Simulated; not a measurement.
**Forms of Zr₇Ge: one energy to predict**

Computed with an electronic-structure code, DFT PBE, scalar-relativistic, plane waves, PAW. All cells share a 420 eV cutoff and Γ-centred k meshes spaced about 0.3 Å⁻¹ or finer (0.25 for metals, 2π included). No spin polarisation.

Temperature and zero-point effects are left out. Rows are sorted by volume; energies count from the lowest form computed. Coordination counts Zr atoms around Ge (those within 1.25 times the shortest such distance or 1.15 times the sum of covalent radii, 1.27 where that leaves under three; a plus sign parts nearer from farther groups).

| row | form | source | atoms | coordination | V (Å³/atom) | gap on mesh (eV) | ΔE (meV/atom) |
| --- | --- | --- | --- | --- | --- | --- | --- |
| 1 | Im-3m | invented | 8 | Ge 8+6 | 21.8 | 0 | 80 |
| 2 | Fm-3m | invented | 8 | Ge 12 | 21.9 | 0 | 21 |
| 3 | P4/mmm | invented | 8 | Ge 8+2 | 21.9 | 0 | 0 |
| 4 | P-6m2 | invented | 8 | Ge 12 | 22.0 | 0 | ? |
| 5 | P-6m2 | invented | 8 | Ge 6 | 22.6 | 0 | 41 |

The cell of row 4:

```cif
data_structure
_symmetry_space_group_name_H-M 'P-6m2'
_symmetry_Int_Tables_number 187
_cell_length_a 6.3192
_cell_length_b 6.3192
_cell_length_c 5.0947
_cell_angle_alpha 90.000
_cell_angle_beta 90.000
_cell_angle_gamma 120.000
_cell_volume 176.19
loop_
_atom_site_label
_atom_site_type_symbol
_atom_site_symmetry_multiplicity
_atom_site_Wyckoff_symbol
_atom_site_fract_x
_atom_site_fract_y
_atom_site_fract_z
_atom_site_occupancy
Zr1 Zr 3 j 0.16548 0.33097 0.00000 1
Zr2 Zr 3 k 0.98910 0.49455 0.50000 1
Zr3 Zr 1 b 0.00000 0.00000 0.50000 1
Ge1 Ge 1 e 0.66667 0.33333 0.00000 1
```

Task: How far above the lowest form does the open row lie?

Result: 22 meV/atom, which puts it level, within the accuracy, with row 2 and below row 5. Counting Zr atoms around Ge, row 4 has Ge 12 and the lowest form (row 3) has Ge 8+2.

An observed structure of this formula, if there is one, may be missing.

For metals, differences of a few meV/atom aren't resolved. Cells relaxed within their symmetry can be saddle points. Some candidate types were left out of the draw beforehand, so a known form may be missing.

Time and hardware: 10 of the runs behind this (PBE cell relaxation; inputs of 8 atoms) took 14 s to 5.6 min of wall time each (median 41 s), on one thread of Arm Neoverse V1. Launch command: `dft run input.yaml --threads 1 --pin off --max-ram 2560MiB --backend cpu --events-out ev --progress --plain --runs-dir out`. The hosts were shared, and the program was a development build.
